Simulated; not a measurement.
Method: DFT PBE, scalar-relativistic, plane waves, PAW. All cells share a 420 eV cutoff and Γ-centred k meshes spaced about 0.3 Å⁻¹ or finer (0.25 for metals, 2π included). No spin polarisation.

These are static total energies at zero pressure.

Two forms of Cd4P were relaxed alike.

A.

```yaml
crystal:
  lattice:
    - [3.21087, 0.00000, 0.00000]
    - [0.00000, 3.21087, 0.00000]
    - [0.00000, 0.00000, 10.86999]
  atoms:
    - { symbol: Cd, position: [0.50000, 0.50000, 0.82870] }
    - { symbol: Cd, position: [0.50000, 0.50000, 0.17130] }
    - { symbol: Cd, position: [0.00000, 0.50000, 0.59889] }
    - { symbol: Cd, position: [0.50000, 0.00000, 0.40111] }
    - { symbol: P, position: [0.00000, 0.00000, 0.00000] }
```

B.

```yaml
crystal:
  lattice:
    - [3.28242, -4.73461, 0.00000]
    - [3.28242, 4.73461, 0.00000]
    - [0.00000, 0.00000, 3.89300]
  atoms:
    - { symbol: Cd, position: [0.71722, 0.71722, 0.50000] }
    - { symbol: Cd, position: [0.28278, 0.28278, 0.50000] }
    - { symbol: Cd, position: [0.71749, 0.28251, 0.00000] }
    - { symbol: Cd, position: [0.28251, 0.71749, 0.00000] }
    - { symbol: P, position: [0.00000, 0.00000, 0.00000] }
```

Question: Which is lower in energy, and by how much?

Answer: B is lower, by 59 meV/atom. A has space group P-4m2 (No. 115), 22.4 Å³/atom and no gap on its mesh; B has space group Cmmm (No. 65), 24.2 Å³/atom and no gap. Counting Cd atoms around P (those within 1.25 times the shortest such distance or 1.15 times the sum of covalent radii), A has P 8 and B has P 6. The lower one is the more open, so pressure narrows the difference. Even the lower one lies +0.11 eV/atom against the reference forms of the elements (uncorrected), so neither is stable at this level. In A, Cd on its first site has 4 P at 2.94 Å, 2 Cd at 2.97 Å, 4 Cd at 3.21 Å and 1 Cd at 3.72 Å; around Cd on its second site lie 10 Cd at 2.97–3.21 Å; around P lie 8 Cd at 2.94 Å and 4 P at 3.21 Å. In B, around Cd on a site of symmetry 2mm lie 2 P at 2.69 Å, 1 Cd at 2.85 Å and 4 Cd at 3.17 Å; Cd on a site of symmetry m2m has 1 P at 2.68 Å and 6 Cd at 3.17–3.34 Å; P has 6 Cd at 2.68–2.69 Å. Both come from trial cells of a structure search, whose lowest cell (P-1, 23.1 Å³/atom) lies 53 meV/atom below the lower of the two.

With atoms moved at random, B (by 53 meV/atom) fell into a lower structure. A had no clear such test and can be a saddle point. Some structure types and database cells were kept out of the candidates from the start, so a known form may be missing.

Wall times, where recorded: PBE phonon run, 3.6 min on 3 threads; PBE cell relaxation (3 runs, 5 to 10 atoms), 2.2 to 12 min each on one thread. They ran on Intel Xeon Platinum 8375C (Ice Lake). Launch command of the longest: `dft run input.yaml --threads 1 --pin off --max-ram 2560MiB --backend cpu --events-out ev --progress --plain --runs-dir out`. The times give a sense of scale, and aren't a controlled comparison. The hosts were shared, and the program was a development build.
